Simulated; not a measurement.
**W started on a Hf site in monoclinic HfO2, 96 atoms, charge −1 (first site at 0.639, 0.521, 0.604 in fractions of the cell)**

All numbers come from an electronic-structure code (PAW, plane waves, no spin–orbit coupling) at the single k point (¼, ¼, ¼) without its symmetry partners. The atoms were relaxed with PBEsol in a fixed cell; other functionals are single points on those atoms unless said otherwise. The valence top and gap of the host come from its small cell on a dense mesh, with the band extrema sought between the mesh points, lined up by the mean potential, PBEsol gap 3.97 eV, HSE06 gap 5.67 eV. The charge correction uses an assumed dielectric constant of 18.

Cell: a = 10.192 Å, b = 10.353 Å, c = 10.541 Å, α = 90.00°, β = 99.61°, γ = 90.00°.

Nearest atoms after relaxation, from the placed atom (for vacancies from the middle of the vacant sites): O at 2.02 Å, O at 2.06 Å, O at 2.08 Å, O at 2.18 Å, O at 2.18 Å, O at 2.18 Å, O at 2.20 Å, Hf at 3.29 Å.

Chemical potentials μ are those of reference phases of the elements at zero temperature by the same functional (the usual solids, diamond for C, grey Sn, and the molecules H2, N2, O2, F2, Cl2, Br2 and S8).

```
functional  E(defect) − E(host) − Σ nμ + q·E_VBM (eV)  monopole (eV)  alignment (eV)  formation energy at E_F = VBM (eV)  moment (μB)             wall time, shared host
    PBEsol                                       9.86           0.11            0.04                               10.01          1.0  13 s on NVIDIA GB200 (relaxation)
     HSE06                                      11.32           0.11            0.06                               11.49          1.0              110 s on NVIDIA GB200
```

HSE06 one-electron levels near the gap (the ten most localised at most), from the host's valence top, not corrected for the charge's images:

| level (eV) | spin | filling | atoms sharing it | element of the atom with most weight |
| --- | --- | --- | --- | --- |
| -0.17 | up | 1.00 | 23.2 | O |
| -0.16 | down | 1.00 | 21.0 | O |
| -0.13 | up | 1.00 | 19.7 | O |
| -0.11 | down | 1.00 | 16.7 | O |
| 3.50 | up | 1.00 | 2.5 | W |
| 4.04 | up | 1.00 | 3.0 | W |
| 4.50 | down | 1.00 | 3.7 | W |
| 5.85 | down | 0.00 | 57.9 | spread |
| 5.86 | up | 0.00 | 55.9 | spread |
| 5.97 | up | 0.00 | 57.5 | spread |

All elements are taken at their own reference at once; growth conditions shift these energies, within the limits that competing phases set.

One k point and a cell of this size can leave errors of several tenths of an eV in such numbers.
